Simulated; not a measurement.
SrFI (Janus 2H monolayer) at its r2SCAN geometry, run in a plane-wave code at 4 levels of theory. (Calculated; non-magnetic; the phase may be known or hypothetical.)

The LDA input:
```yaml
crystal:
  lattice:
    - [4.0908992921, 0.0, 0.0]
    - [-2.045449646, 3.5428227113, 0.0]
    - [0.0, 0.0, 31.0090351216]
  atoms:
    - { symbol: Sr, position: [0.3333333333, 0.6666666667, 0.3033391721] }
    - { symbol: F, position: [0.6666666667, 0.3333333333, 0.3356160869] }
    - { symbol: I, position: [0.6666666667, 0.3333333333, 0.2317587085] }
  periodic: [true, true, false]
kpoints:
  mp_grid: { grid: [12, 12, 1] }
  band_path:
    path: [[0.0, 0.0, 0.0], [0.5, 0.0, 0.0], [0.3333333333, 0.3333333333, 0.0]]
    npoints: 1
hamiltonian:
  xc: lda
scf:
  occupations: { method: fixed }
  n_extra_bands: 4
output:
  forces: true
  stress: true
  eigenvalues: true
```

Main results, then, where recorded, the levels near the gap in eV from the Fermi energy (columns number the bands from 0), one row a point of the path (Γ, M, K):
```
Crystal: 3 atoms, lattice volume = 449.424 Å³
Symmetry: 6 space group operations
Space group: P3m1 (ITA 156)
```
```
Basis set: ecut = 420 eV, 8755 PW (Γ)
Bands: 21, of which v1, the nominal top of the filled ones, is band 17 counted from 1 (16 counted from 0)
k-points: 19 of 144 (time reversal used)
Free energy (F): -11598.512243 eV
Fermi energy:    -5.437922 eV
--- Forces (eV/Å), atoms counted from 1 ---
  atom   1  Sr      0.00000      0.00000    -0.04063
  atom   2  F       0.00000      0.00000    -0.31378
  atom   3  I       0.00000      0.00000      0.35441
--- 2D stress c σ (N/m, compression-positive) ---
       -1.809465       0.000000       0.000000
        0.000000      -1.809465       0.000000
        0.000000       0.000000       0.000000
  P = ½ c Tr σ = -1.8095 N/m
```
```tsv
band_13	band_14	band_15	band_16	band_17	band_18	band_19
-4.671	-1.739	0.000	0.000	2.176	3.738	4.570
-4.411	-2.593	-1.142	-0.618	2.748	4.393	4.798
-4.419	-2.054	-1.872	-1.090	3.000	4.940	4.959
```

LDA gives a direct gap of 2.18 eV at Γ.

**Question.** In the first input these blocks are replaced (the band path and keys that only write files left aside):
```yaml
hamiltonian:
  xc: pbe
scf:
  occupations: { method: fixed }
  n_extra_bands: 8
magnetization:
  noncollinear: true
  spin_orbit: true
```
What comes out?

**Answer.**
```
Basis set: ecut = 420 eV, 8755 PW (Γ)
Bands: 42, of which v1, the nominal top of the filled ones, is band 34 counted from 1 (33 counted from 0)
k-points: 19 of 144 (time reversal used)
Free energy (F): -11873.848987 eV
Fermi energy:    -4.855822 eV
--- Forces (eV/Å), atoms counted from 1 ---
  atom   1  Sr      0.00000      0.00000      0.01371
  atom   2  F       0.00000      0.00000      0.06864
  atom   3  I       0.00000      0.00000    -0.08237
--- 2D stress c σ (N/m, compression-positive) ---
        0.291980       0.000000       0.000000
        0.000000       0.291980       0.000000
        0.000000       0.000000       0.000000
  P = ½ c Tr σ = 0.2920 N/m
```
```tsv
band_26	band_27	band_28	band_29	band_30	band_31	band_32	band_33	band_34	band_35	band_36	band_37	band_38	band_39
-4.923	-4.923	-2.181	-2.181	-0.624	-0.624	0.000	0.000	2.003	2.003	3.367	3.367	4.070	4.070
-4.676	-4.676	-3.010	-3.010	-1.563	-1.563	-0.821	-0.821	2.617	2.617	4.177	4.177	4.544	4.544
-4.690	-4.677	-2.743	-2.596	-2.144	-1.938	-1.333	-1.325	2.889	2.912	4.672	4.678	4.698	4.730
```
With PBE+SOC the gap is 2.00 eV and direct, at Γ. The mean in-plane stress at these positions is +0.29 N/m, compression counted positive.

**Question.** In the first input these blocks are replaced (the band path and keys that only write files left aside):
```yaml
hamiltonian:
  xc: r2scan
```
What comes out?

**Answer.**
```
Basis set: ecut = 500 eV, 11435 PW (Γ)
Bands: 21, of which v1, the nominal top of the filled ones, is band 17 counted from 1 (16 counted from 0)
k-points: 19 of 144 (time reversal used)
Free energy (F): -11898.091674 eV
Fermi energy:    -5.388619 eV
--- Forces (eV/Å), atoms counted from 1 ---
  atom   1  Sr      0.00000      0.00000    -0.00136
  atom   2  F       0.00000      0.00000      0.00306
  atom   3  I       0.00000      0.00000    -0.00164
--- 2D stress c σ (N/m, compression-positive) ---
       -0.012802       0.000000       0.000000
        0.000000      -0.012802       0.000000
        0.000000       0.000000       0.000000
  P = ½ c Tr σ = -0.0128 N/m
```
```tsv
band_13	band_14	band_15	band_16	band_17	band_18	band_19
-4.901	-1.746	0.000	0.000	2.741	4.068	4.597
-4.677	-2.606	-1.185	-0.630	3.242	4.956	5.436
-4.683	-2.065	-1.867	-1.134	3.490	5.496	5.552
```
With r2SCAN the gap is 2.74 eV and direct, at Γ. The mean stress is close to zero (-0.01 N/m).

**Question.** In the first input these blocks are replaced (the band path and keys that only write files left aside):
```yaml
kpoints:
  mp_grid: { grid: [6, 6, 1] }
hamiltonian:
  xc: hse06
```
What comes out?

**Answer.**
```
Basis set: ecut = 420 eV, 8755 PW (Γ)
Bands: 21, of which v1, the nominal top of the filled ones, is band 17 counted from 1 (16 counted from 0)
k-points: 7 of 36 (time reversal used)
Exchange kernel: α = 0.2500, screened, ω = 0.2079 Å⁻¹, Wigner–Seitz truncation, v(0) = 1046.8229 eV·Å³, q-mesh 6×6×1
hybrid outer 1: dexx = +7.327e-3 eV, tail = 1.25e-5 eV
hybrid outer 2: dexx = +2.121e-7 eV, tail = 7.02e-9 eV, Δε = 3.40e-3 eV, ΔF = 7.22e-3 eV/Å
Free energy (F): -11877.410445 eV
Fermi energy:    -5.735742 eV
--- Forces (eV/Å), atoms counted from 1 ---
  atom   1  Sr      0.00000      0.00000    -0.05435
  atom   2  F       0.00000      0.00000      0.01337
  atom   3  I       0.00000      0.00000      0.04043
--- 2D stress c σ (N/m, compression-positive) ---
       -0.029723       0.000000       0.000000
        0.000000      -0.029723       0.000000
        0.000000       0.000000       0.000000
  P = ½ c Tr σ = -0.0297 N/m
```
```tsv
band_13	band_14	band_15	band_16	band_17	band_18	band_19
-5.656	-1.874	0.000	0.000	3.106	4.426	4.966
-5.428	-2.798	-1.271	-0.674	3.848	5.429	5.835
-5.437	-2.205	-2.013	-1.215	4.153	6.013	6.032
```
The HSE06 gap is direct at Γ: 3.11 eV. The mean stress, 0.0 N/m, is small, and the program warns that its thresholds are loose for a hybrid's stress.

Small level splittings and stresses of the hybrids carry the error of their coarser meshes.

Totals of different functionals, or with and without spin-orbit coupling, can't be compared.

Only the levels marked +SOC include spin-orbit coupling.

For some runs the program warns that the potential is rough where the density is thin, which bears on empty states near the vacuum.

Time and hardware: 7 timed runs behind this (inputs of 3 atoms) needed 7.2 s to 2.9 min of wall time each (median 33 s), on 4 threads of Arm Neoverse V2. For example: LDA single point, 7.2 s; PBE band structure, 11 s; r2SCAN single point, 20 s; r2SCAN relaxation, 33 s; PBE relaxation, 57 s; HSE06 single point, 2.9 min. Launch command: `dft run input.yaml --threads 4 --pin off --max-ram 5529MiB --backend cpu --events-out ev --progress --plain --runs-dir out`. Each time covers all that its run computed. The hosts were shared, so the times are rough. The program was a development build.
